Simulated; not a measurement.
Theory: DFT PBE, scalar-relativistic, plane waves, PAW. All cells share a 420 eV cutoff and Γ-centred k meshes spaced about 0.3 Å⁻¹ or finer (0.25 for metals, 2π included). Collinear spin where magnetic atoms keep a moment.

Temperature and zero-point effects are left out.

Compare these two cells of Gd₂NF₃, each relaxed at this level.

1. (ferromagnetic moments up to 6.8 μB)

```
Gd N F
1.0
     3.94780    0.00000    0.00000
     0.00000    3.94780    0.00000
     0.00000    0.00000    5.67506
Gd N F
2 1 3
Direct
  0.50000 0.00000 0.78102
  0.00000 0.50000 0.21898
  0.00000 0.00000 0.00000
  0.50000 0.50000 0.00000
  0.50000 0.50000 0.50000
  0.00000 0.00000 0.50000
```

2. (opposed moments up to 6.8 μB)

```
Gd N F
1.0
     3.58467    0.00000    0.00000
     0.00000    3.58467    0.00000
     0.00000    0.00000    6.17696
Gd N F
2 1 3
Direct
  0.50000 0.50000 0.73098
  0.00000 0.00000 0.26436
  0.00000 0.00000 0.62001
  0.50000 0.00000 0.02053
  0.00000 0.50000 0.02053
  0.50000 0.50000 0.34359
```

Task: Which form is favoured at zero pressure, and by what margin per atom?

Result: Cell 1 is lower, by 101 meV/atom. Cell 1 has space group P-4m2 (No. 115), 14.7 Å³/atom and a gap of 1.32 eV on its mesh; cell 2 has space group P4mm (No. 99), 13.2 Å³/atom and a gap of 1.09 eV. Counting F or N atoms around Gd (for each partner element, those within 1.25 times its shortest distance or 1.15 times the sum of covalent radii, where it is the nearest in units of that sum or under 1.3), cell 1 has Gd 8 and cell 2 has Gd 9. Their magnetic states differ too, which can make part of the margin. The lower one is the more open, so pressure narrows the difference. Both come from trial cells of a structure search, whose lowest cell (P4_2/mcm, 15.0 Å³/atom) lies 58 meV/atom below the lower of the two.

Kohn–Sham gaps at this level usually fall short of measured ones. The 4f shell of Gd is treated without a Hubbard U, which places its levels poorly. Another magnetic order may lie lower. Cells relaxed within their symmetry can be saddle points. Some candidate types were left out of the draw beforehand, so a known form may be missing.

Run times: 3 of the runs behind this (PBE cell relaxation; inputs of 6 to 12 atoms) needed 4.1 to 20 min of wall time each, on one thread of Intel Xeon at 2.7 GHz. Launch command: `dft run input.yaml --threads 1 --pin off --max-ram 2560MiB --backend cpu --events-out ev --progress --plain --runs-dir out`. The hosts were shared, so the times are rough. The program was a development build.
